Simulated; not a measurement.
**Two states of TiCuS$_{2}$**

```yaml
crystal:
  lattice:
    - [1.74297, 3.01892, 0.00000]
    - [-1.74297, 3.01892, 0.00000]
    - [0.00000, -2.01261, 6.23573]
  atoms:
    - { symbol: S, position: [0.73500, 0.73500, 0.20500] }
    - { symbol: S, position: [0.25790, 0.25790, 0.77370] }
    - { symbol: Cu, position: [0.85170, 0.85170, 0.55510] }
    - { symbol: Ti, position: [0.00000, 0.00000, 0.00000] }
```

Level: r2SCAN, with U_eff = 1.51 eV on Cu d, U_eff = 6.02 eV on Ti d (all-electron-ortho-atomic projectors); 500 eV; 6×6×6 Γ-centred mesh; fermi-dirac occupations (width 0.0284 eV); the program, fixed geometry.

State A: Ti4 down (collinear spin). State B: no moments (no spin polarisation).

**Question.** Which state is lower, and how do they differ?

**Answer.** State A is lower by 400.2 meV an atom at zero smearing; in free energy at this smearing B lies +399.5 meV an atom from A.

| state | free energy (meV/atom) | largest moment in a small sphere (μB) | net moment (μB/cell) | gap on mesh (eV) | pressure (GPa) | largest force (eV/Å) |
| --- | --- | --- | --- | --- | --- | --- |
| A | 0.0 | 0.85 | 1.00 | 1.10 | 15.1 | 2.08 |
| B | 399.5 | 0.00 | 0.00 | metal | 8.6 | 1.42 |

Origin: a known structure type with other elements, at an estimated volume, so it need not be a known compound. Caveats: the state breaks the symmetry of the cell; atoms or cell far from equilibrium; odd electron count without spin polarisation, so a magnetic state may lie lower; the k mesh is coarse if the cell is a metal.

Timing: of two timed runs behind this (inputs of 4 atoms), the shorter took 64 s of wall time and the longer 3.7 min, on one thread (processor not recorded). The program was a development build.
